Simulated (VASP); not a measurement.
# MgS, deformation potentials: which settings are enough?

MgS, Fm-3m (no. 225), 2 atoms in the cell. LDA, deformation potentials by finite strains; PAW potentials S, Mg (LDA set). VASP 6.6.1.

Wanted: gap deformation potential per relative change of volume within 0.05 eV; valence deformation potential b within 0.03 eV.

Strains: hydrostatic, tetragonal.

The series start from Step (strain, or relative change of volume): 0.01; Cutoff ENCUT (eV): 340; Mesh of the SCF: 7x7x7; SCF threshold EDIFF (eV): 1e-8; PREC: Accurate. Each series keeps the choices made before it, and each single choice may use up half of a tolerance. Times cover all steps of a run.

## Step (strain, or relative change of volume)

| Step (strain, or relative change of volume) | Gap deformation potential per relative change of volume (eV) | Valence deformation potential b (eV) | Time (s) |
|---|---|---|---|
| 0.04 | -2.076 | 1.469 | 146 |
| 0.02 | -2.073 | 1.478 | 147 |
| 0.01 | -2.065 | 1.480 | 145 |
| 0.005 (reference) | -2.080 | 1.480 | 147 |

## Cutoff ENCUT (eV)

| Cutoff ENCUT (eV) | Gap deformation potential per relative change of volume (eV) | Valence deformation potential b (eV) |
|---|---|---|
| 180 | -2.173 | 1.567 |
| 220 | -2.346 | 1.488 |
| 260 | -2.153 | 1.474 |
| 340 | -2.076 | 1.469 |
| 410 (reference) | -2.081 | 1.469 |

## Mesh of the SCF

| Mesh of the SCF | Gap deformation potential per relative change of volume (eV) | Valence deformation potential b (eV) | Time (s) |
|---|---|---|---|
| 3x3x3 | -2.065 | 1.480 | 135 |
| 4x4x4 | -2.066 | 1.470 | 138 |
| 5x5x5 | -2.072 | 1.469 | 139 |
| 7x7x7 | -2.076 | 1.469 | 146 |
| 10x10x10 (reference) | -2.079 | 1.469 | 176 |

## SCF threshold EDIFF (eV)

| SCF threshold EDIFF (eV) | Gap deformation potential per relative change of volume (eV) | Valence deformation potential b (eV) | Time (s) |
|---|---|---|---|
| 0.0001 | -2.065 | 1.481 | 133 |
| 1e-5 | -2.065 | 1.480 | 133 |
| 1e-6 | -2.065 | 1.480 | 133 |
| 1e-8 (reference) | -2.065 | 1.480 | 135 |

## PREC

| PREC | Gap deformation potential per relative change of volume (eV) | Valence deformation potential b (eV) | Time (s) |
|---|---|---|---|
| Accurate | -2.065 | 1.481 | 133 |
| Normal | -2.065 | 1.481 | 131 |

## Question

The rows run from the loosest to the tightest (no order: PREC). For each series: choose the loosest value from which every tighter one stays within half of the tolerance; where there is no order, keep the first row unless others stay within half of the tolerance and take at least 30 % less time, and then take the fastest.

## Answer

- Step (strain, or relative change of volume): 0.04
- Cutoff ENCUT (eV): 340
- Mesh of the SCF: 3x3x3
- SCF threshold EDIFF (eV): 0.0001
- PREC: Accurate

## All choices together

| Input | Gap deformation potential per relative change of volume (eV) | Valence deformation potential b (eV) | Time (s) |
|---|---|---|---|
| default ENCUT, PREC, EDIFF and LASPH (naive) | -2.182 | 1.493 | 132 |
| chosen settings | -2.065 | 1.481 | 133 |
| reference settings throughout | -2.080 | 1.483 | 172 |

The tolerance is met.

## The input

INCAR.step1:
```
ALGO     = Normal         # electronic algorithm
EDIFF    = 1E-8           # SCF threshold, eV
EDIFFG   = -0.001         # ionic threshold
EFERMI   = MIDGAP       
ENCUT    = 340            # plane-wave cutoff, eV
GGA      = CA             # functional
IBRION   = 2              # ionic algorithm
ISIF     = 3              # what is computed and relaxed
ISMEAR   = 0              # smearing method
LASPH    = T              # aspherical terms in the spheres
LCHARG   = F              # write CHGCAR
LREAL    = F              # projectors in reciprocal space
LWAVE    = F              # write WAVECAR
NELM     = 100            # most SCF steps
NSW      = 60             # ionic steps
PREC     = Accurate       # precision mode
SIGMA    = 0.01           # smearing width, eV
```

INCAR.step2, as INCAR.step1 but for:
```
- EDIFFG = -0.001
- IBRION = 2
- ISIF = 3
- NSW = 60
+ ISYM = 0
+ NBANDS = 12
```

INCAR.step3, as INCAR.step2 but for:
```
- EDIFF = 1E-8
- ISYM = 0
+ EDIFF = 1E-4
+ ICORELEVEL = 1
```

KPOINTS.step1:
```
k-points
0
Gamma
  10 10 10
```

KPOINTS.step2:
```
k-points
0
Gamma
  12 12 12
```

KPOINTS.step3:
```
Automatic mesh
0
Gamma
  3 3 3
  0 0 0
```

KPOINTS_OPT:
```
Gamma, valence top, conduction bottom
5
Reciprocal
 0.0000000000  0.0000000000  0.0000000000 1
 0.0000000000  0.0000000000  0.0000000000 1
 0.5000000000  0.5000000000  0.0000000000 1
 0.0000000000  0.5000000000  0.5000000000 1
 0.5000000000  0.0000000000  0.5000000000 1
```

POSCAR.step1:
```
MgS
1.0
    0.0000000000      2.6016500000      2.6016500000
    2.6016500000      0.0000000000      2.6016500000
    2.6016500000      2.6016500000      0.0000000000
S Mg
1 1
Direct
    0.5000000000      0.5000000000      0.5000000000
    0.0000000000      0.0000000000      0.0000000000
```

POSCAR.step2:
```
S  Mg
 1.0000000000000000
     0.0000000000000000    2.5588052167787758    2.5588052167787758
     2.5588052167787758   -0.0000000000000000    2.5588052167787758
     2.5588052167787758    2.5588052167787758    0.0000000000000000
 S   Mg
   1   1
Direct
  0.5000000000000000  0.5000000000000000  0.5000000000000000
  0.0000000000000000  0.0000000000000000 -0.0000000000000000
```

POSCAR.step3:
```
S  Mg
 1.0000000000000000
     0.0000000000000000    2.5249142557156374    2.5249142557156374
     2.5249142557156374   -0.0000000000000000    2.5249142557156374
     2.5249142557156374    2.5249142557156374    0.0000000000000000
 S   Mg
   1   1
Direct
  0.5000000000000000  0.5000000000000000  0.5000000000000000
  0.0000000000000000  0.0000000000000000 -0.0000000000000000
```

POSCAR.step4:
```
S  Mg
 1.0000000000000000
     0.0000000000000000    2.5931510832863993    2.5931510832863993
     2.5931510832863993   -0.0000000000000000    2.5931510832863993
     2.5931510832863993    2.5931510832863993    0.0000000000000000
 S   Mg
   1   1
Direct
  0.5000000000000000  0.5000000000000000  0.4999999999999999
  0.0000000000000000  0.0000000000000000 -0.0000000000000000
```

POSCAR.step5:
```
S  Mg
 1.0000000000000000
     0.0000000000000000    2.5929226196691597    2.4905704109980085
     2.5929226196691597    0.0000000000000000    2.4905704109980085
     2.5929226196691597    2.5929226196691597    0.0000000000000000
 S   Mg
   1   1
Direct
  0.5000000000000000  0.5000000000000000  0.5000000000000000
  0.0000000000000000  0.0000000000000000 -0.0000000000000000
```

POSCAR.step6:
```
S  Mg
 1.0000000000000000
     0.0000000000000000    2.5246878138883924    2.6270400225595432
     2.5246878138883924    0.0000000000000000    2.6270400225595432
     2.5246878138883924    2.5246878138883924    0.0000000000000000
 S   Mg
   1   1
Direct
  0.4999999999999999  0.5000000000000000  0.5000000000000000
  0.0000000000000000  0.0000000000000000  0.0000000000000000
```

Commands (each step's output is kept before the next begins):
```
cat potpaw_LDA.64/S/POTCAR potpaw_LDA.64/Mg/POTCAR > POTCAR
cp INCAR.step1 INCAR
cp KPOINTS.step1 KPOINTS
cp POSCAR.step1 POSCAR
mpirun -np 2 vasp_std > vasp.out
cp CONTCAR POSCAR
cp INCAR.step2 INCAR
cp KPOINTS.step2 KPOINTS
cp POSCAR.step2 POSCAR
mpirun -np 2 vasp_std > vasp.out
cp INCAR.step3 INCAR
cp KPOINTS.step3 KPOINTS
cp POSCAR.step3 POSCAR
mpirun -np 2 vasp_std > vasp.out
cp POSCAR.step4 POSCAR
mpirun -np 2 vasp_std > vasp.out
cp POSCAR.step5 POSCAR
mpirun -np 2 vasp_std > vasp.out
cp POSCAR.step6 POSCAR
mpirun -np 2 vasp_std > vasp.out
```

Limits: Shifts of single edges take the deepest core levels as the reference, which a strain moves a little too.

The chosen input took VASP 6.6.1 133 s on 2 cores (Intel Xeon Platinum 8259CL @ 2.50GHz (Skylake/Cascade Lake)), a shared host.

## An input that fails: strain step below the numerical noise

It runs to its end, but against the unchanged starting input it is off by 2.065 eV in the gap deformation potential per relative change of volume, 0.187 eV in the valence deformation potential b.

Step (strain; for the hydrostatic kind the relative change of volume): 0.01 becomes 2e-5.

Changes against the starting input:
```
(POSCAR.step3)
-     0.0000000000000000    2.5502900658587775    2.5502900658587775
-     2.5502900658587775   -0.0000000000000000    2.5502900658587775
-     2.5502900658587775    2.5502900658587775    0.0000000000000000
+     0.0000000000000000    2.5587881581341927    2.5587881581341927
+     2.5587881581341927   -0.0000000000000000    2.5587881581341927
+     2.5587881581341927    2.5587881581341927    0.0000000000000000
(POSCAR.step4)
-     0.0000000000000000    2.5673487988941743    2.5673487988941743
-     2.5673487988941743   -0.0000000000000000    2.5673487988941743
-     2.5673487988941743    2.5673487988941743    0.0000000000000000
+     0.0000000000000000    2.5588222755370835    2.5588222755370835
+     2.5588222755370835   -0.0000000000000000    2.5588222755370835
+     2.5588222755370835    2.5588222755370835    0.0000000000000000
(POSCAR.step5)
-     0.0000000000000000    2.5673345675013719    2.5417465153335836
-     2.5673345675013719    0.0000000000000000    2.5417465153335836
-     2.5673345675013719    2.5673345675013719    0.0000000000000000
+     0.0000000000000000    2.5588222754802210    2.5587710993758854
+     2.5588222754802210    0.0000000000000000    2.5587710993758854
+     2.5588222754802210    2.5588222754802210    0.0000000000000000
(POSCAR.step6)
-     0.0000000000000000    2.5502758660561802    2.5758639182239675
-     2.5502758660561802    0.0000000000000000    2.5758639182239675
-     2.5502758660561802    2.5502758660561802    0.0000000000000000
+     0.0000000000000000    2.5587881580773306    2.5588393341816662
+     2.5587881580773306    0.0000000000000000    2.5588393341816662
+     2.5587881580773306    2.5587881580773306    0.0000000000000000
```
